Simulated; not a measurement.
A relaxed cell of Ti2WN3 is given with its symmetry left out. The cell was found from a structure generator's guess, not taken from experiment.

Computed with an electronic-structure code, DFT PBE, scalar-relativistic, plane waves, PAW. Cutoff 420 eV, Γ-centred mesh, Gaussian smearing, no spin polarisation.

```
CELL_PARAMETERS angstrom
2.48692 1.43582 2.75854
-2.48692 1.43582 2.75854
0.00000 -2.87165 2.75854
ATOMIC_POSITIONS crystal
Ti 0.16558 0.16558 0.16558
Ti 0.83442 0.83442 0.83442
W 0.50000 0.50000 0.50000
N 0.00000 0.66406 0.33594
N 0.66406 0.33594 0.00000
N 0.33594 0.00000 0.66406
```

Energies over the elements count from the elements' standard structures at the same level (N₂ as a molecule), with no fitted energy shifts.

Q: What space group does it have?

A: R32 (No. 155), with Ti and W ordered on tungsten carbide sites. Conventional cell: a = 4.974 Å, c = 8.276 Å. Ti is surrounded by 6 N at 2.16 Å, 4 Ti at 2.74–2.87 Å and 4 W at 2.77–2.87 Å; W is surrounded by 6 N at 2.15 Å and 8 Ti at 2.77–2.87 Å; N is surrounded by 2 W at 2.15 Å and 4 Ti at 2.16 Å.

Q: What is its formation energy per atom?

A: −1.15 eV/atom. It lies below the elements, which doesn't yet make it stable against other compounds or structures.

Q: Is it a metal?

A: Yes, bands cross the Fermi level on the 12×12×12 mesh.

The last run used a 12×12×12 mesh for its 6-atom cell and Gaussian smearing of 0.10 eV. These runs have no spin–orbit coupling, which can matter for W. A later test with randomly moved atoms came back to the same energy, though modes that don't fit the test's cell weren't probed.

Wall times with 6 atoms in the input, where recorded: PBE single point, 58 s; PBE cell relaxation (2 runs), 3.2 to 4.2 min each. They ran on one thread of Arm Neoverse V1. Launch command: `dft run input.yaml --threads 1 --pin off --max-ram 2560MiB --backend cpu --events-out ev --progress --plain --runs-dir out`. This isn't a like-for-like benchmark. The hosts were shared, so the times are rough. The program was a development build.
